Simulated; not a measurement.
# Structures of Be₂PtF: which is lowest?

Plane-wave DFT with scalar-relativistic PAW potentials, cutoff 420 eV, Γ-centred meshes chosen by cell and gap, Gaussian smearing with energies taken to zero width. Every cell was relaxed (cell and atoms) in a run of its own, within the symmetry of its start. Functional: PBE.

Relaxed structures (starts from databases or built by putting these elements on another compound's sites):
A. R-3m, 4 atoms in the computed cell, a = 2.783 Å, c = 19.285 Å; sites (symmetry × multiplicity) Be 3m × 6, Pt -3m × 3, F -3m × 3; start: built
B. I-42d, 8 atoms in the computed cell, a = 5.288 Å, c = 6.186 Å; sites (symmetry × multiplicity) Be .2. × 8, Pt -4.. × 4, F -4.. × 4; start: built

**Question.** Rank them by energy. Could pressure change the order?

**Answer.**
| structure | group | E − E(lowest) (meV/atom) | V (Å³/atom) | gap on mesh (eV) |
| --- | --- | --- | --- | --- |
| B | I-42d | 0.0 | 10.81 | 0.00 |
| A | R-3m | 72 | 10.78 | 0.00 |

B is lowest, 72 meV/atom under A. The two lowest differ in volume by under 3 %, too little for a first-order estimate of what pressure does to that pair (other pairs aren't weighed here); with rigid cells even 3 % in favour of the higher one would need about 36 GPa. Other structures may lie lower than all of these, and vibrations aren't counted.

Spin-orbit coupling is left out, which matters for the bands of heavy elements. Spin polarisation was left out, and a magnetic state may lie lower.

Timing: of two timed runs behind this (PBE cell relaxation; inputs of 4 to 8 atoms), the shorter took 2 min of wall time and the longer 2.6 min, on one thread of Arm Neoverse V2. Launch command: `dft run input.yaml --threads 1 --pin off --max-ram 2560MiB --backend cpu --events-out ev --progress --plain --runs-dir out`. The hosts were shared, so the times are rough. The program was a development build.
